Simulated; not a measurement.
**Be started on an Al site in zincblende AlP, 64 atoms, charge 0**

Level of theory: DFT, PBEsol, PAW, plane waves.

Input file:

```yaml
crystal:
  lattice:
    - [10.940000, 0.000000, 0.000000]
    - [0.000000, 10.940000, 0.000000]
    - [0.000000, 0.000000, 10.940000]
  atoms:
    - { symbol: Al, position: [0.000546, 0.001214, 0.997079] }
    - { symbol: Al, position: [0.999851, 0.999659, 0.498041] }
    - { symbol: Al, position: [0.998977, 0.501076, 0.998046] }
    - { symbol: Al, position: [0.000808, 0.499490, 0.502749] }
    - { symbol: Al, position: [0.499245, 0.999926, 0.997299] }
    - { symbol: Al, position: [0.501105, 0.000949, 0.504060] }
    - { symbol: Al, position: [0.501019, 0.499119, 0.998693] }
    - { symbol: Al, position: [0.252438, 0.251469, 0.999877] }
    - { symbol: Al, position: [0.250662, 0.249186, 0.500027] }
    - { symbol: Al, position: [0.249213, 0.754066, 0.999509] }
    - { symbol: Al, position: [0.246959, 0.751104, 0.499882] }
    - { symbol: Al, position: [0.749741, 0.247089, 0.996423] }
    - { symbol: Al, position: [0.749557, 0.249033, 0.497381] }
    - { symbol: Al, position: [0.751034, 0.749204, 0.998095] }
    - { symbol: Al, position: [0.753660, 0.747840, 0.501727] }
    - { symbol: Al, position: [0.249086, 0.000556, 0.244948] }
    - { symbol: Al, position: [0.250709, 0.999035, 0.751961] }
    - { symbol: Al, position: [0.249466, 0.499683, 0.248923] }
    - { symbol: Al, position: [0.249083, 0.498894, 0.746323] }
    - { symbol: Al, position: [0.753207, 0.998822, 0.246833] }
    - { symbol: Al, position: [0.750787, 0.998675, 0.755315] }
    - { symbol: Al, position: [0.749447, 0.497779, 0.249995] }
    - { symbol: Al, position: [0.749869, 0.500115, 0.748800] }
    - { symbol: Al, position: [0.000238, 0.252265, 0.251400] }
    - { symbol: Al, position: [0.999908, 0.249868, 0.749396] }
    - { symbol: Al, position: [0.003161, 0.751670, 0.250549] }
    - { symbol: Al, position: [0.000688, 0.751662, 0.752746] }
    - { symbol: Al, position: [0.499636, 0.247939, 0.251143] }
    - { symbol: Al, position: [0.498421, 0.250880, 0.748525] }
    - { symbol: Al, position: [0.499775, 0.751791, 0.249196] }
    - { symbol: Al, position: [0.500953, 0.747866, 0.751090] }
    - { symbol: Be, position: [0.499803, 0.502324, 0.500019], spin: 0.2 }
    - { symbol: P, position: [0.126687, 0.126057, 0.125413] }
    - { symbol: P, position: [0.124248, 0.128517, 0.624509] }
    - { symbol: P, position: [0.124507, 0.622675, 0.125691] }
    - { symbol: P, position: [0.125357, 0.626707, 0.624314] }
    - { symbol: P, position: [0.623315, 0.125784, 0.127274] }
    - { symbol: P, position: [0.623813, 0.124916, 0.625219] }
    - { symbol: P, position: [0.625700, 0.626060, 0.124344] }
    - { symbol: P, position: [0.624868, 0.627569, 0.625404], spin: 0.2 }
    - { symbol: P, position: [0.374656, 0.378049, 0.128377] }
    - { symbol: P, position: [0.371682, 0.375640, 0.623333], spin: 0.2 }
    - { symbol: P, position: [0.374788, 0.874126, 0.126980] }
    - { symbol: P, position: [0.378589, 0.876056, 0.628283] }
    - { symbol: P, position: [0.874700, 0.369616, 0.125357] }
    - { symbol: P, position: [0.876989, 0.377961, 0.624641] }
    - { symbol: P, position: [0.877082, 0.873412, 0.124864] }
    - { symbol: P, position: [0.873782, 0.872835, 0.627740] }
    - { symbol: P, position: [0.373666, 0.124451, 0.375877] }
    - { symbol: P, position: [0.375352, 0.125058, 0.878812] }
    - { symbol: P, position: [0.375638, 0.625119, 0.377391], spin: 0.2 }
    - { symbol: P, position: [0.374448, 0.620812, 0.874484] }
    - { symbol: P, position: [0.874840, 0.127128, 0.373575] }
    - { symbol: P, position: [0.875514, 0.127939, 0.874583] }
    - { symbol: P, position: [0.876541, 0.624885, 0.374286] }
    - { symbol: P, position: [0.873898, 0.623675, 0.871415] }
    - { symbol: P, position: [0.124544, 0.375574, 0.378781] }
    - { symbol: P, position: [0.125958, 0.373537, 0.879334] }
    - { symbol: P, position: [0.124812, 0.874762, 0.373771] }
    - { symbol: P, position: [0.125176, 0.875552, 0.872055] }
    - { symbol: P, position: [0.626085, 0.375717, 0.372017], spin: 0.2 }
    - { symbol: P, position: [0.625830, 0.376386, 0.871481] }
    - { symbol: P, position: [0.624403, 0.872001, 0.373443] }
    - { symbol: P, position: [0.622343, 0.877069, 0.874472] }
  symmetry: { detect: false }
kpoints:
  mp_grid: { grid: [1, 1, 1], shift: [0.25, 0.25, 0.25] }
hamiltonian:
  xc: pbesol
magnetization:
  spin_polarized: true
scf:
  occupations: { method: fermi_dirac, width: 0.01 }
relax:
  f_tol: 0.03
  max_steps: 80
  escape_saddle: false
  adjacent_minimum: "off"
output:
  forces: true
  eigenvalues: true
  populations: true
  write_density: true
  write_potential: true
  elf: true
  volumetric_format: npy
```

Launch command:

```sh
dft run in.yaml --threads 8 --pin off --max-ram 17100MiB --runs-dir r --events-out ev --progress --plain
```

The program printed, less machine lines and repeats, with […] for rows cut from tables:

```
Pseudopotentials: kind: paw
Functional definition: PBEsol
  exchange = pbesol_x
  correlation = pbesol_c
Crystal: 64 atoms, lattice volume = 1309.339 Å³
Basis set: ecut = 420 eV, 25677 PW (Γ), exchange–correlation on 150×150×150 points (8 copies of the dense FFT grid, shifted against one another)
Bands: 192, of which v1, the nominal top of the filled ones, is band 128 counted from 1 (127 counted from 0)
Symmetry: 1 space group operations
k-points: 1
Non-local potential: Al, projectors of the file, l = 0: 2, l = 1: 2, l = 2: 1
Non-local potential: Be, projectors of the file, l = 0: 2, l = 1: 2, l = 2: 1
[…]
Initial density: superposition of atomic densities (chi_scale 0.1, normalization cell)
Starting moments: Σ|m| = 1 μB on 5 of 64 sites
Initial wavefunctions: pseudopotential atomic-orbital guess
Functional: x = pbesol(κ = 0.804, μ = 0.12345679012345678), c = pbesol(β = 0.046)
SCF iter   1: F=—  HF=-40078.284132 eV  |F-HF|=—  |Δ(HF+E_count)|=         —  Δρ=2.29e-2 (↑2.29e-2 ↓2.27e-2)  dr2=3.69e1  dr2_m=1.62e-2  M=0.918 μB ∫|m|=0.953 μB  β_m=0.30  ethr=3.10e-3  ⟨swp⟩=9.0  Hψ=2145  notcnv=0  defer=64
[…]
spin=Collinear: Resta preconditioning applied to the charge; magnetization (m = ρ↑ − ρ↓) channel mixes plain (no charge-response kernel on spin).
SCF iter   2: F=—  HF=-40071.851948 eV  |F-HF|=—  |Δ(HF+E_count)|=    6.43e0  Δρ=1.62e-2 (↑1.62e-2 ↓1.60e-2)  dr2=1.69e1  dr2_m=8.41e-3  M=0.943 μB ∫|m|=0.973 μB  β_m=0.30  ethr=3.10e-3  ⟨swp⟩=3.0  Hψ=692  notcnv=0  defer=114
[…]
Mixer restart at iter 7: flushing history
spin-set hold released at iteration 7 (site moments contracting): the magnetisation degrees of freedom join the quasi-Newton model from the next iteration; the mixer history was flushed
[…]
SCF 1 converged in 12 iterations: F = -40066.793783 eV  dr2 = 2.20e-7
[…]
relax step   1: F+E_penalty+E_count = -40066.79378265 eV  Δ(F+E_penalty+E_count) = +0.000e0 eV  max|allowed force component| = 9.520e-1 eV/Å  Δτ_max = 0.0000 Å  (12 SCF iters, dr2 threshold 2.25e-5 eV, accepted)
Initial density: handed on by an earlier stage of this run
Starting moments: Σ|m| = 1 μB on 5 of 64 sites; this step starts from the density that it was given
Initial wavefunctions: those handed on with the density
[…]
spin=Collinear: Resta preconditioning applied to the charge; magnetization (m = ρ↑ − ρ↓) channel mixes plain (no charge-response kernel on spin).
[…]
relax step   2: F+E_penalty+E_count = -40067.59745260 eV  Δ(F+E_penalty+E_count) = -8.037e-1 eV  max|allowed force component| = 2.202e-1 eV/Å  Δτ_max = 0.1857 Å  (7 SCF iters, dr2 threshold 5.66e-5 eV, accepted)
[…]
spin=Collinear: Resta preconditioning applied to the charge; magnetization (m = ρ↑ − ρ↓) channel mixes plain (no charge-response kernel on spin).
relax step   3: F+E_penalty+E_count = -40067.64725423 eV  Δ(F+E_penalty+E_count) = -4.980e-2 eV  max|allowed force component| = 5.386e-2 eV/Å  Δτ_max = 0.0239 Å  (8 SCF iters, dr2 threshold 3.03e-6 eV, accepted)
preconditioner: auto → Kerker (q_TF=auto, 2.077 Å⁻¹)  [metal: Δε(μ)=0.015 eV  Ē_g=8.366 eV  σ=0.010 eV  W_gap=0.36  n_scr=202 (ndim 8)  ℏωp=16.4 eV  f_vac=0.000  D(μ)=52.15/eV (n_scr^D=436)]
spin=Collinear: Kerker preconditioning applied to the charge; magnetization (m = ρ↑ − ρ↓) channel mixes plain (no charge-response kernel on spin).
[…]
SCF 4 converged in 9 iterations: F = -40067.649395 eV  dr2 = 4.27e-10
relax step   4: F+E_penalty+E_count = -40067.64939547 eV  Δ(F+E_penalty+E_count) = -2.141e-3 eV  max|allowed force component| = 4.983e-2 eV/Å  Δτ_max = 0.0172 Å  (9 SCF iters, accepted)
[…]
preconditioner: auto → Kerker (q_TF=auto, 2.077 Å⁻¹)  [metal: Δε(μ)=0.019 eV  Ē_g=8.365 eV  σ=0.010 eV  W_gap=0.43  n_scr=202 (ndim 8)  ℏωp=16.4 eV  f_vac=0.000  D(μ)=49.48/eV (n_scr^D=388)]
spin=Collinear: Kerker preconditioning applied to the charge; magnetization (m = ρ↑ − ρ↓) channel mixes plain (no charge-response kernel on spin).
[…]
SCF iter   5: F=—  HF=-40067.650241 eV  |F-HF|=—  |Δ(HF+E_count)|=   3.11e-7  Δρ=1.17e-6 (↑1.16e-6 ↓1.17e-6)  dr2=4.52e-7  dr2_m=1.77e-9  M=0.807 μB ∫|m|=0.843 μB  β_m=0.94  ethr=9.17e-10  ⟨swp⟩=2.0  Hψ=414  notcnv=0  defer=114
SCF iter   6: F=-40067.650241 eV  HF=-40067.650241 eV  |F-HF|=3.61e-8  |Δ(HF+E_count)|=   6.12e-8  Δρ=3.91e-7 (↑3.83e-7 ↓3.91e-7)  dr2=4.54e-8  dr2_m=3.45e-11  M=0.807 μB ∫|m|=0.843 μB  ethr=3.92e-11  ⟨swp⟩=17.0  Hψ=2969  notcnv=0
SCF 5 converged in 6 iterations: F = -40067.650241 eV  dr2 = 4.54e-8
relax step   5: F+E_penalty+E_count = -40067.65024080 eV  Δ(F+E_penalty+E_count) = -8.453e-4 eV  max|allowed force component| = 5.763e-3 eV/Å  Δτ_max = 0.0065 Å  (6 SCF iters, accepted)
SCF converged after 6 iterations
Magnetization: 0.8074 μB (127.9037 up, 127.0963 down)
Absolute magnetization: 0.8449 μB (∫|ρ↑−ρ↓|, with the PAW one-centre terms)
Spin contamination: 0.0002 ħ² per cell (⟨S²⟩ above its minimum at these occupations)
Per-site moments (μB) at R_I (Å): [(0.0016660225898378577, 0.976966188692355), (0.001208349690644675, 0.9799898704002208), (0.0015202482507062007, 0.979698669888252), (0.0012203669318144915, 0.9773271584549478), (0.0015373126410833324, 0.979645284754354), (0.0012086648379969196, 0.9772878163522585), (0.0010204025835312764, 0.9776375656033578), (0.0011731475113977898, 0.9762992763446304), (0.000888
Free energy (F): -40067.650241 eV
Harris-Foulkes:  -40067.650241 eV  (|F-HF|=3.61e-8)
Internal energy: -40067.634507 eV  (E = F + TS)
E sigma→0 (E₀):  -40067.642374 eV
Entropy (-TS):   -0.015734 eV (-0.246 meV/atom)
Fermi energy:    4.785164 eV
--- Per-component energies (eV) ---
  E_band       = 110.250494
  E_kinetic    = 2977.560637
  E_local      = -2640.332467  (includes V_loc(G=0)·N_el)
  E_nonlocal   = 1427.594982
  E_hartree    = 785.300599
  E_xc         = -3190.018063
  E_vxc        = -2862.487246  (∫ρ·V_xc dr)
  E_paw        = -31891.645440  (= ΣΔE_a)
  E_vpaw       = -362.686812  (= ΣTr[D̂ρ^β])
  E_aug_tail   = 0.000021  (compensation charges beyond the density's cutoff)
  E_ewald      = -7538.172691
  E_core_change = 2.077915  (= ΣΔE_core)
  E_smearing   = -0.015734  (= −TS)
  E_closure    = -0.000000  (closes the sum)
  Σ components = -40067.650241   (vs F -40067.650241, Δ=0.00e0)
--- Forces (eV/Å), atoms counted from 1 ---
  atom   1  Al    -0.00254661    -0.00261932     0.00419762
  atom   2  Al    -0.00006382    -0.00100966     0.00104612
  atom   3  Al    -0.00015024    -0.00299471     0.00209072
  atom   4  Al    -0.00281209    -0.00317561     0.00114932
  atom   5  Al    -0.00251335    -0.00121130     0.00074687
  atom   6  Al    -0.00113504    -0.00278072     0.00206511
  atom   7  Al    -0.00188549    -0.00154477     0.00282591
  atom   8  Al    -0.00124041    -0.00136688     0.00086236
  atom   9  Al     0.00042074     0.00012680     0.00259610
  atom  10  Al    -0.00075897     0.00049348     0.00185953
  atom  11  Al    -0.00294067    -0.00003685     0.00576361
  atom  12  Al    -0.00212611    -0.00241362     0.00135375
  atom  13  Al    -0.00245526    -0.00271967     0.00562080
  atom  14  Al    -0.00169833    -0.00138966     0.00424238
  atom  15  Al     0.00089650     0.00103653     0.00334980
  atom  16  Al    -0.00311895     0.00134061     0.00277095
  atom  17  Al    -0.00156150    -0.00108257     0.00214997
  atom  18  Al    -0.00136503    -0.00234992     0.00139201
  atom  19  Al    -0.00094140    -0.00275648     0.00135463
  atom  20  Al     0.00016495    -0.00098246     0.00455926
  atom  21  Al     0.00043065    -0.00060950     0.00446210
  atom  22  Al    -0.00092026    -0.00279572     0.00442860
  atom  23  Al     0.00015053    -0.00374336     0.00405708
  atom  24  Al    -0.00126700    -0.00190408     0.00169800
  atom  25  Al    -0.00113106    -0.00237530     0.00174381
  atom  26  Al    -0.00100929    -0.00139015     0.00243041
  atom  27  Al     0.00064144    -0.00145160     0.00444292
  atom  28  Al    -0.00183534    -0.00130847     0.00035578
  atom  29  Al    -0.00311300    -0.00117766     0.00214109
  atom  30  Al    -0.00178103     0.00006477     0.00042929
  atom  31  Al    -0.00251356    -0.00104774     0.00451270
  atom  32  Be     0.00041413     0.00327224     0.00141480
  atom  33  P      0.00122784    -0.00026764    -0.00129145
  atom  34  P     -0.00060045    -0.00022464    -0.00143577
  atom  35  P      0.00001049     0.00113433    -0.00276585
  atom  36  P      0.00340592     0.00145870    -0.00305235
  atom  37  P      0.00184653     0.00209553    -0.00408118
  atom  38  P      0.00272346     0.00169451    -0.00507715
  atom  39  P      0.00046223     0.00205199    -0.00471917
  atom  40  P      0.00024231     0.00066703    -0.00349302
  atom  41  P      0.00029181     0.00147651    -0.00087507
  atom  42  P     -0.00041877     0.00007736    -0.00233325
  atom  43  P      0.00355712    -0.00110710    -0.00203772
  atom  44  P     -0.00002381     0.00193567    -0.00361440
  atom  45  P      0.00226739     0.00219116    -0.00093041
  atom  46  P      0.00183539     0.00203509    -0.00269593
  atom  47  P      0.00295283     0.00353644    -0.00389836
  atom  48  P     -0.00164864     0.00065491    -0.00338027
  atom  49  P     -0.00034676     0.00227173    -0.00213953
  atom  50  P      0.00133507     0.00115777     0.00096953
  atom  51  P      0.00340033    -0.00133812    -0.00251892
  atom  52  P      0.00190841     0.00198063    -0.00235044
  atom  53  P      0.00161558    -0.00019482    -0.00316510
  atom  54  P      0.00109883     0.00139326    -0.00252523
  atom  55  P      0.00329383     0.00051624    -0.00268289
  atom  56  P      0.00062981     0.00255465    -0.00303827
  atom  57  P      0.00122851     0.00143539    -0.00257358
  atom  58  P      0.00123916     0.00131120     0.00026369
  atom  59  P      0.00067013     0.00205657    -0.00271547
  atom  60  P      0.00006882     0.00101255    -0.00400055
  atom  61  P      0.00127297     0.00279068    -0.00420927
  atom  62  P      0.00214915     0.00119523    -0.00310054
  atom  63  P      0.00030095     0.00334970    -0.00225282
  atom  64  P      0.00176267     0.00098829    -0.00237161
  max |Σ_I F_I| component: 2.11e-5 eV/Å
--- Band table (eV) ---
  k-point 0 ↑: bands = ["-6.4344", "-6.0046", "-6.0044", "-5.9722", "-5.6148", "-5.6143", "-5.5729", "-5.2955", "-5.2217", "-5.2216", "-5.1911", "-4.9680", "-4.9672", "-4.9665", "-4.9539", "-4.9529", "-4.9515", "-4.8384", "-4.8377", "-4.7920", "-4.5961", "-4.5959", "-4.5458", "-4.4395", "-4.4393", "-4.4384", "-4.3843", "-4.3810", "-4.3808", "-4.2742", "-4.2731", "-4.2558", "-0.4605", "-0.4592", "- …
  k-point 0 ↓: bands = ["-6.4189", "-5.9888", "-5.9886", "-5.9561", "-5.5983", "-5.5977", "-5.5555", "-5.2773", "-5.2045", "-5.2043", "-5.1726", "-4.9512", "-4.9510", "-4.9497", "-4.9372", "-4.9357", "-4.9344", "-4.8183", "-4.8180", "-4.7707", "-4.5767", "-4.5763", "-4.5228", "-4.4218", "-4.4210", "-4.4208", "-4.3651", "-4.3633", "-4.3633", "-4.2453", "-4.2443", "-4.2302", "-0.4495", "-0.4448", "- …
--- Relaxed structure (5 steps of the walk, 5 accepted, 0 SCFs on fresh bases) ---
  F+E_penalty+E_count = -40067.65024080 eV   max|allowed force component| = 5.763e-3 eV/Å
  atoms:
    - { symbol: Al, position: [0.00033067247720217855, 0.00028710387191600677, 0.9999591047082762] }
    - { symbol: Al, position: [1.0001323886221816, 1.0001000358351064, 0.5000821437211198] }
    - { symbol: Al, position: [1.000176950065732, 0.500465790593858, 0.9997491225004586] }
    - { symbol: Al, position: [0.00031241036914752, 0.500065775425329, 0.49984094393124606] }
    - { symbol: Al, position: [0.5005008417911908, 1.0001405676987123, 0.9997611416254025] }
    - { symbol: Al, position: [0.5000953067200775, 0.0002570843065700603, 0.49983369762001145] }
    - { symbol: Al, position: [0.5001201822671085, 0.5000726491892552, 0.9998419337029338] }
    - { symbol: Al, position: [0.2509527502975182, 0.25089562163337115, 0.9999464163309235] }
    - { symbol: Al, position: [0.2539272598028171, 0.25385150703271037, 0.5019964237891452] }
    - { symbol: Al, position: [0.2505828464223867, 0.749850327625849, 0.9999865643938568] }
    - { symbol: Al, position: [0.25367390860287325, 0.7469170294270108, 0.49799281027628606] }
    - { symbol: Al, position: [0.7499489356289623, 0.2505278432939124, 0.9999781179265123] }
    - { symbol: Al, position: [0.7470148528129729, 0.2536190530977966, 0.4979689605070372] }
    - { symbol: Al, position: [0.7497946895360724, 0.7497443228436222, 0.9995351853647272] }
    - { symbol: Al, position: [0.7462257781174663, 0.7461530480995315, 0.5020633009756302] }
    - { symbol: Al, position: [0.2508039452306414, 0.0003537619589701819, 0.2503976706232025] }
    - { symbol: Al, position: [0.2505977482331648, 1.0003315919337348, 0.7495355317285255] }
    - { symbol: Al, position: [0.2539636812445004, 0.5023980528104194, 0.2536007858870089] }
    - { symbol: Al, position: [0.25379886708689087, 0.4987476642739195, 0.7462177762877196] }
    - { symbol: Al, position: [0.7499028528003643, 1.0002367976537527, 0.2502554112679008] }
    - { symbol: Al, position: [0.7498788473735626, 0.9997577325555101, 0.7494999170569008] }
    - { symbol: Al, position: [0.7468119415236465, 0.49838102178777144, 0.2534222378646296] }
    - { symbol: Al, position: [0.7463091387598643, 0.5021898464661558, 0.7457463078975008] }
    - { symbol: Al, position: [0.00044692580124402526, 0.25076683639500086, 0.25041482033471746] }
    - { symbol: Al, position: [1.0003929243059226, 0.25055356156675196, 0.7495453265074398] }
    - { symbol: Al, position: [0.00030486266370284175, 0.7498569691980022, 0.2502969464678818] }
    - { symbol: Al, position: [-0.00021080141807677894, 0.7498965181400473, 0.749542113589296] }
    - { symbol: Al, position: [0.5024685606645634, 0.2538948981084541, 0.25363018769018575] }
    - { symbol: Al, position: [0.49880079602243316, 0.2537977096995738, 0.7462260480037796] }
    - { symbol: Al, position: [0.49844031391266, 0.746749369554556, 0.2534889041451949] }
    - { symbol: Al, position: [0.502219288140333, 0.7462562501900134, 0.7457514086734583] }
    - { symbol: Be, position: [0.5002338062094248, 0.5000924920193399, 0.498901544839877] }
    - { symbol: P, position: [0.12528378167108856, 0.12525415774070636, 0.12501095936767648] }
    - { symbol: P, position: [0.12605855717443196, 0.1260182257457951, 0.6243631925750722] }
    - { symbol: P, position: [0.12600960115442333, 0.6243800514671665, 0.12601054817684115] }
    - { symbol: P, position: [0.12545805635481957, 0.6250549311624942, 0.6248512600718609] }
    - { symbol: P, position: [0.6244217818293343, 0.1259637983835021, 0.12600505911991988] }
    - { symbol: P, position: [0.6250482752836545, 0.12547865779175943, 0.6248340003017178] }
    - { symbol: P, position: [0.6248098359524458, 0.624780854529698, 0.12567039736097235] }
    - { symbol: P, position: [0.6157856069792732, 0.6157562287462275, 0.6159694114265164] }
    - { symbol: P, position: [0.37535260215186095, 0.3752774708644389, 0.1258744795118144] }
    - { symbol: P, position: [0.3831483549686724, 0.3831344164844889, 0.617201909508021] }
    - { symbol: P, position: [0.3755308063021146, 0.8741359427346516, 0.12597791101311231] }
    - { symbol: P, position: [0.37509345762324875, 0.874400228352227, 0.624882058558004] }
    - { symbol: P, position: [0.8741812683977329, 0.3754948706114554, 0.1259632707677514] }
    - { symbol: P, position: [0.8744451082681989, 0.3750464108891824, 0.624877657738979] }
    - { symbol: P, position: [0.8748208071912198, 0.8747604192021715, 0.12497305711119257] }
    - { symbol: P, position: [0.8738199619237982, 0.8737869420932166, 0.6241110925024766] }
    - { symbol: P, position: [0.3752946153196596, 0.12587262901031887, 0.37515652756509826] }
    - { symbol: P, position: [0.37563655283208985, 0.12609508830831653, 0.873959933625533] }
    - { symbol: P, position: [0.3829816019053822, 0.617253521180136, 0.38332365177377686] }
    - { symbol: P, position: [0.37516630601753864, 0.6249276156562937, 0.874331125356952] }
    - { symbol: P, position: [0.8742672450254227, 0.12594015882404164, 0.3753929550089637] }
    - { symbol: P, position: [0.8748985630384387, 0.1249756000545152, 0.8748236139876658] }
    - { symbol: P, position: [0.8742795837355415, 0.624813150014811, 0.37519199558304295] }
    - { symbol: P, position: [0.873740113187979, 0.6240830812345475, 0.8737374357911402] }
    - { symbol: P, position: [0.1259480656824181, 0.37525289308455384, 0.3751810990295189] }
    - { symbol: P, position: [0.12612513078561305, 0.375599881601083, 0.8739840171002361] }
    - { symbol: P, position: [0.12598033481258145, 0.8742219872049817, 0.3754250101240995] }
    - { symbol: P, position: [0.1250476145889924, 0.8748727910585511, 0.8748695215737587] }
    - { symbol: P, position: [0.6173080670294695, 0.38295384266294813, 0.38331703693734626] }
    - { symbol: P, position: [0.6249853571647453, 0.3751480475122214, 0.8743467731538032] }
    - { symbol: P, position: [0.6248733364482345, 0.8742472098740088, 0.3752083985883231] }
    - { symbol: P, position: [0.624109177111023, 0.873703061632963, 0.8737358334500245] }
--- Löwdin populations: 64 sites ---
  site symbol       q [e]    m [muB]
     0     Al      2.6223     0.0009
     1     Al      2.6198     0.0001
[…]
    62      P      5.3108     0.0237
    63      P      5.3155     0.0189
  spilling = 0.008395 (of n_electrons = 255.000000)
```

Absolute energies hang on the potentials; compare differences alone.

One k point and one spin start were run, so the state needn't be the lowest, and an added charge can sit in a band of the host.

Time: 49 s of wall time on a shared host.
